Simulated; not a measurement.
**V started on a Ca site in rocksalt CaO, 64 atoms, charge 0**

The calculation used an electronic-structure code, DFT, PBEsol, PAW, plane waves.

Command:

```sh
dft run in.yaml --threads 8 --pin off --max-ram 118750MiB --runs-dir r --events-out ev --progress --plain --backend cuda --devices 0, --max-vram 170GiB
```

The input less its lattice and atoms (starting moments on atoms near the defect: 1 μB in all):

```yaml
crystal:
  symmetry: { detect: false }
kpoints:
  mp_grid: { grid: [1, 1, 1], shift: [0.25, 0.25, 0.25] }
hamiltonian:
  xc: pbesol
magnetization:
  spin_polarized: true
  initial_magnetization: 1
  spin_locking: { lock_magnetization: hard }
scf:
  occupations: { method: fermi_dirac, width: 0.01 }
relax:
  f_tol: 0.03
  max_steps: 80
  escape_saddle: false
  adjacent_minimum: "off"
output:
  forces: true
  eigenvalues: true
  populations: true
```

Start:

```
O Ca V
1.0
     9.53520    0.00000    0.00000
     0.00000    9.53520    0.00000
     0.00000    0.00000    9.53520
O Ca V
32 31 1
Direct
  0.24981 0.99894 0.00216
  0.25067 0.99757 0.50046
  0.25424 0.49745 0.00303
  0.25066 0.49806 0.50017
  0.74977 0.00199 0.99861
  0.75010 0.00028 0.49858
  0.74924 0.49883 0.99749
  0.75133 0.49844 0.49993
  0.99857 0.24852 0.00120
  0.00236 0.25047 0.50283
  0.00027 0.74828 0.99882
  0.99644 0.74857 0.49990
  0.50143 0.25330 0.00304
  0.50079 0.24712 0.50086
  0.50330 0.75060 0.99831
  0.49660 0.75186 0.49989
  0.00091 0.00011 0.24837
  0.00219 0.99438 0.74943
  0.99897 0.49859 0.24771
  0.99786 0.50158 0.74787
  0.50286 0.99902 0.25100
  0.49803 0.00041 0.74815
  0.50290 0.49832 0.25289
  0.50192 0.49767 0.75342
  0.24810 0.25342 0.25087
  0.24777 0.24893 0.75005
  0.24879 0.74889 0.24564
  0.24914 0.74642 0.74954
  0.75067 0.24986 0.25180
  0.75064 0.25316 0.75169
  0.75302 0.74975 0.25193
  0.75014 0.74970 0.75284
  0.99877 0.99993 0.99857
  0.00284 0.00076 0.50034
  0.99812 0.49891 0.00125
  0.99914 0.50050 0.50145
  0.49993 0.00023 0.99711
  0.50008 0.00031 0.49829
  0.50045 0.50047 0.99965
  0.25198 0.24924 0.99887
  0.25285 0.24503 0.49987
  0.25107 0.75085 0.00007
  0.25328 0.74967 0.49757
  0.75067 0.24919 0.99798
  0.74774 0.24969 0.49858
  0.75009 0.75226 0.00085
  0.74737 0.74805 0.49889
  0.24951 0.99747 0.24638
  0.24489 0.00317 0.75059
  0.25008 0.50402 0.25267
  0.25144 0.49932 0.75350
  0.75041 0.00125 0.24935
  0.74876 0.99993 0.74662
  0.74784 0.49973 0.24757
  0.74907 0.50047 0.74809
  0.00341 0.24874 0.24719
  0.00315 0.25205 0.75139
  0.00055 0.74971 0.24919
  0.00477 0.74893 0.74975
  0.49793 0.24995 0.24930
  0.49979 0.25094 0.74964
  0.49949 0.74910 0.24927
  0.50000 0.75480 0.74794
  0.49588 0.50310 0.49941
```

Steps:

```csv
step,energy less the first (eV),largest force component (eV/Å)
start,0.000,0.969
1,-0.228,0.576
2,-0.663,0.100
3,-0.664,0.089
4,-0.666,0.019
```

A structure on the way, about -0.23 eV from the start:

```xyz
64
Lattice="9.5352 0.0000 0.0000 0.0000 9.5352 0.0000 0.0000 0.0000 9.5352" Properties=species:S:1:pos:R:3 pbc="T T T"
O     2.4055    0.0079    0.0107
O     2.3626    0.0352    4.7638
O     2.4010    4.7696    9.4720
O     2.5268    4.8126    4.7095
O     7.1616    9.5270    0.0179
O     7.1201    0.0190    4.7991
O     7.1480    4.7517    0.0374
O     7.0928    4.7868    4.7983
O     9.5287    2.3930    9.5203
O     9.5343    2.3580    4.7691
O     9.5248    7.1647    0.0063
O     0.0309    7.1245    4.7617
O     4.7489    2.3655    9.5255
O     4.7479    2.4365    4.7525
O     4.7546    7.1399    0.0253
O     4.7823    7.0529    4.7861
O     0.0017    0.0095    2.3795
O     0.0662    9.5313    7.1549
O     0.0171    4.7803    2.3672
O     0.0031    4.7695    7.1401
O     4.7538    0.0066    2.4114
O     4.8112    9.5025    7.1757
O     4.7895    4.7918    2.4711
O     4.7539    4.7377    7.0449
O     2.3834    2.3512    2.3827
O     2.3603    2.3716    7.1631
O     2.3874    7.1221    2.3999
O     2.3554    7.1405    7.1823
O     7.1502    2.3733    2.3937
O     7.1365    2.3662    7.1594
O     7.1477    7.1451    2.3563
O     7.1090    7.1501    7.1226
Ca    9.5335    0.0120    0.0007
Ca    9.5069    9.5176    4.7684
Ca    9.5178    4.7918    0.0094
Ca    0.0174    4.7434    4.7684
Ca    4.7956    9.5128    0.0193
Ca    4.7492    9.5295    4.7794
Ca    4.7725    4.7435    9.4845
Ca    2.3804    2.4111    0.0140
Ca    2.3834    2.4471    4.7545
Ca    2.3614    7.1553    0.0232
Ca    2.4372    7.1708    4.8119
Ca    7.1413    2.3736    9.5260
Ca    7.1197    2.4301    4.7531
Ca    7.1357    7.1373    9.4859
Ca    7.1856    7.1386    4.7287
Ca    2.3639    9.5071    2.3655
Ca    2.4120    0.0003    7.1450
Ca    2.4096    4.7311    2.3481
Ca    2.4091    4.7820    7.0728
Ca    7.1389    0.0067    2.4163
Ca    7.2073    9.5156    7.1621
Ca    7.1487    4.7492    2.4372
Ca    7.1257    4.7578    7.1619
Ca    0.0114    2.4026    2.3698
Ca    9.5158    2.4112    7.1214
Ca    9.5146    7.1555    2.3902
Ca    9.5165    7.1517    7.1504
Ca    4.7702    2.4257    2.3756
Ca    4.7721    2.3938    7.1017
Ca    4.7811    7.1516    2.4161
Ca    4.7447    7.1117    7.1584
V     4.7886    4.7523    4.7391
```

End:

```
O Ca V
1.0
     9.53520    0.00000    0.00000
     0.00000    9.53520    0.00000
     0.00000    0.00000    9.53520
O Ca V
32 31 1
Direct
  0.25074 0.99981 0.99976
  0.25238 0.99974 0.49979
  0.25258 0.49979 0.99980
  0.26469 0.49973 0.49973
  0.74957 0.99984 0.99977
  0.74799 0.99981 0.49979
  0.74779 0.49982 0.99982
  0.73658 0.49985 0.49983
  0.00015 0.25038 0.99976
  0.00017 0.25221 0.49980
  0.00017 0.74924 0.99975
  0.00018 0.74741 0.49978
  0.50017 0.25231 0.99982
  0.50012 0.26248 0.49975
  0.50020 0.74733 0.99982
  0.50021 0.73663 0.49984
  0.00015 0.99981 0.25035
  0.00012 0.99980 0.74919
  0.00018 0.49980 0.25203
  0.00021 0.49979 0.74748
  0.50018 0.99977 0.25196
  0.50014 0.99981 0.74761
  0.50010 0.49974 0.26450
  0.50025 0.49986 0.73579
  0.25049 0.25020 0.25011
  0.25054 0.25021 0.74942
  0.25052 0.74947 0.25009
  0.25054 0.74940 0.74940
  0.74980 0.25022 0.25014
  0.74974 0.25023 0.74944
  0.74980 0.74943 0.25015
  0.74980 0.74943 0.74947
  0.00014 0.99981 0.99976
  0.00012 0.99984 0.49976
  0.00012 0.49984 0.99977
  0.99991 0.49983 0.49978
  0.50014 0.99983 0.99973
  0.50022 0.99998 0.49975
  0.50020 0.49982 0.99951
  0.25060 0.25038 0.99975
  0.25331 0.25290 0.49977
  0.25059 0.74928 0.99972
  0.25327 0.74674 0.49977
  0.74971 0.25043 0.99976
  0.74696 0.25297 0.49976
  0.74976 0.74927 0.99979
  0.74698 0.74672 0.49979
  0.25055 0.99984 0.25011
  0.25052 0.99983 0.74937
  0.25333 0.49984 0.25298
  0.25335 0.49983 0.74655
  0.74977 0.99983 0.25016
  0.74974 0.99984 0.74933
  0.74691 0.49982 0.25297
  0.74693 0.49983 0.74648
  0.00014 0.25037 0.25021
  0.00015 0.25044 0.74930
  0.00014 0.74929 0.25017
  0.00018 0.74926 0.74936
  0.50019 0.25292 0.25291
  0.50018 0.25299 0.74656
  0.50018 0.74672 0.25292
  0.50018 0.74676 0.74657
  0.50011 0.49979 0.49979
```

The calculation finished and met its thresholds.

Time: 10 s of wall time on one NVIDIA GB200 with 8 processor threads, on a host shared with other runs; peak host memory 2.2 GiB.

Task: How much energy did the relaxation gain, and which atom moved most?

Result: 0.67 eV in 4 steps, from a start with small random displacements; atom 24 (O) moved 0.17 Å, the median atom 0.03 Å (drift of the whole cell removed).

The moment started at 1 μB and ended at 1.0 μB; no other spin state is shown. The one k point has no symmetry partners, which can distort the end along one axis.
